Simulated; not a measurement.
# Structure search for Na3ScTlP3

The calculation used DFT PBE, scalar-relativistic, plane waves, PAW. All cells share a 420 eV cutoff and Γ-centred k meshes spaced at most about 0.3 Å⁻¹ (about 0.25 or finer for metals, 2π included). No spin polarisation.

Energies over the elements count from the elements' standard structures at the same level, with no fitted energy shifts. The references include black phosphorus.

Temperature and zero-point effects are left out. Only the structures computed here compete, so a lower one can exist. The k mesh leaves some 4 meV/atom of noise in the energy of each metallic cell. These runs have no spin–orbit coupling, which can matter for Tl. The reference form of P is held partly by dispersion forces, which this level lacks.

Invented guesses were relaxed alike, and ends that match in structure were merged. ΔE counts from the first row. Coordination counts P atoms around Na, Sc and Tl (those within 1.25 times the shortest such distance or 1.15 times the sum of covalent radii; a plus sign parts nearer from farther groups; the shortest distance is added where it is long for a bond; a slash parts the counts of unlike sites).

| # | reached from | type and space group | atoms | Å³/atom | coordination | ΔE (meV/atom) | gap on mesh (eV) |
| --- | --- | --- | --- | --- | --- | --- | --- |
| 1 | a relaxed cell, shaken at random and relaxed again | Cm (No. 8) | 8 | 30.5 | Na 2+1/3, Sc 1+4, Tl 4 | 0 | 0.00 |
| 2 | random cell | P4mm (No. 99) | 8 | 29.8 | Na 1/2+1, Sc 1+4, Tl 4 | 8 | 0.00 |
| 3 | random cell | P4mm (No. 99) | 8 | 25.8 | Na 1+2/1+4, Sc 4, Tl 4 from 3.8 Å | 157 | 0.00 |
| 4 | random cell | R3m (No. 160) | 8 | 24.0 | Na 3, Sc 3, Tl 6 from 3.5 Å | 163 | 0.00 |
| 5 | random cell | P4mm (No. 99) | 8 | 24.3 | Na 1+2/4 from 3.4 Å, Sc 4, Tl 1+4 | 176 | 0.00 |
| 6 | random cell | R-3m (No. 166) | 8 | 22.1 | Na 4, Sc 6, Tl 6+6 from 3.7 Å | 224 | 0.00 |

The lowest: Space group Cm (No. 8), monoclinic, a = 7.872 Å, b = 7.371 Å, c = 8.535 Å, β = 100.1°. Around Na on a site of symmetry 1 lie 2 P at 2.71 Å, 1 P at 3.01 Å and 2 Sc at 3.48–3.50 Å; Na on a site of symmetry m has 1 P at 2.75 Å, 2 P at 2.98 Å and 1 Sc at 3.50 Å; Sc has 1 P at 2.49 Å, 4 P at 2.81–2.82 Å and 5 Na at 3.48–3.50 Å; Tl has 4 P at 2.67–2.73 Å; around P on a site of symmetry 1 lie 2 Tl at 2.67–2.73 Å, 2 Sc at 2.81–2.82 Å and 2 Na at 2.98–3.01 Å; 1 more site not described. Its energy over the elements is −0.33 eV/atom. Whether it is stable depends on the other phases of the system, which aren't compared here. An observed structure of this formula, if there is one, may be missing.

```
Na Sc Tl P
1.0
     3.93598   -3.68569    0.00000
     3.93598    3.68569    0.00000
    -1.49149    0.00000    8.40401
Na Sc Tl P
3 1 1 3
Direct
  0.51286 0.02116 0.93449
  0.02116 0.51286 0.93449
  0.08501 0.08501 0.29526
  0.96527 0.96527 0.67088
  0.47715 0.47715 0.57172
  0.44471 0.97443 0.57645
  0.97443 0.44471 0.57645
  0.01900 0.01900 0.96774
```

The second: Space group P4mm (No. 99), tetragonal, a = 5.346 Å, c = 8.351 Å. Around Na on a site of symmetry 2mm lie 2 P at 2.69 Å, 1 P at 3.07 Å and 2 Sc at 3.44 Å; around Sc lie 1 P at 2.48 Å, 4 P at 2.82 Å, 1 Na at 3.12 Å and 4 Na at 3.44 Å; Tl is surrounded by 4 P at 2.68 Å; P on a site of symmetry 2mm has 2 Tl at 2.68 Å, 2 Sc at 2.82 Å, 1 Na at 3.07 Å and 2 Na at 3.47 Å; 2 more sites not described. Counting P atoms around Na, Sc and Tl, the first has Na 2+1/3, Sc 1+4, Tl 4 and the second has Na 1/2+1, Sc 1+4, Tl 4. Cells relaxed within their symmetry can be saddle points.

```cif
data_structure
_symmetry_space_group_name_H-M 'P4mm'
_symmetry_Int_Tables_number 99
_cell_length_a 5.3464
_cell_length_b 5.3464
_cell_length_c 8.3511
_cell_angle_alpha 90.000
_cell_angle_beta 90.000
_cell_angle_gamma 90.000
_cell_volume 238.71
loop_
_atom_site_label
_atom_site_type_symbol
_atom_site_symmetry_multiplicity
_atom_site_Wyckoff_symbol
_atom_site_fract_x
_atom_site_fract_y
_atom_site_fract_z
_atom_site_occupancy
Na1 Na 2 c 0.00000 0.50000 0.93761 1
Na2 Na 1 a 0.00000 0.00000 0.30503 1
Sc1 Sc 1 a 0.00000 0.00000 0.67876 1
Tl1 Tl 1 b 0.50000 0.50000 0.55349 1
P1 P 2 c 0.00000 0.50000 0.56943 1
P2 P 1 a 0.00000 0.00000 0.97602 1
```

Some structure types and database cells were kept out of the candidates from the start, so a known form may be missing.
